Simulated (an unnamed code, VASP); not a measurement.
PbS2: VASP beside the unnamed code

INCAR

```
SYSTEM = PbS2
PREC = Accurate
ENCUT = 520
EDIFF = 1E-7
ISMEAR = -1
SIGMA = 0.02
LREAL = .False.
LASPH = .True.
NELM = 100
ALGO = Normal
ISIF = 2
LWAVE = .False.
LCHARG = .False.
GGA = PE
NBANDS = 20
```

File KPOINTS:

```
regular mesh
0
Gamma
  6 6 6
  0 0 0
```

POSCAR

```
PbS2
1.0
    1.9156248489      1.1059865221      5.4056713763
   -1.9156248489      1.1059865221      5.4056713763
    0.0000000000     -2.2119730443      5.4056713763
Pb S
1 2
Direct
   -0.0012367131     -0.0012367131     -0.0012367131
    0.4378043362      0.4378043362      0.4378043362
    0.2300990436      0.2300990436      0.2300990436
```

Input for the unnamed code:

```yaml
crystal:
  lattice:
    - [1.9156248489, 1.1059865221, 5.4056713763]
    - [-1.9156248489, 1.1059865221, 5.4056713763]
    - [0.0, -2.2119730443, 5.4056713763]
  atoms:
    - { symbol: Pb, position: [-0.0012367131, -0.0012367131, -0.0012367131] }
    - { symbol: S, position: [0.4378043362, 0.4378043362, 0.4378043362] }
    - { symbol: S, position: [0.2300990436, 0.2300990436, 0.2300990436] }
kpoints:
  mp_grid: { grid: [6, 6, 6] }
hamiltonian:
  xc: pbe
scf:
  occupations: { method: fermi_dirac, width: 0.02 }
  n_extra_bands: 4
output:
  forces: true
  stress: true
  eigenvalues: true
```

The cell was built by a generator and needn't be a form met in nature.

Alike in both runs: task single point; functional PBE; k mesh 6 × 6 × 6; occupations fermi-dirac, width 0.02 eV; no spin polarisation.

```csv
,VASP,unnamed code
version,VASP 6.6.1,unnamed code
potentials or method,"VASP PAW PBE potentials, release 64 (Pb_d, S)","plane waves, PAW"
plane-wave cutoff (eV),520,420
valence electrons in the cell,26,26
```

|  | VASP | unnamed code | unnamed code less VASP |
| --- | --- | --- | --- |
| pressure (GPa) | 2.4 | 2.4 | +0.07 |
| largest component of the traceless stress (GPa) | 0.17 | 0.17 | +0.002 |
| rms of the force components (eV/Å) | 0.083 | 0.084 | +0.0004 |

Atom by atom the forces differ by 0.000 eV/Å (rms over components). With one functional, cell and mesh, what is left measures potentials, basis and numerics.

Spin-orbit coupling is left out, which matters for the levels of Pb.

Cost of the runs:

- unnamed code: 1.3 s of wall time on 4 threads (processor not recorded), started by `dft run input.yaml --threads 4 --pin off --max-ram 3686MiB --backend cpu --events-out ev --progress --plain --runs-dir out`.

Each run was timed once on a shared host, so it is rough. A run may also have computed things that aren't shown. The unnamed code was a development build.
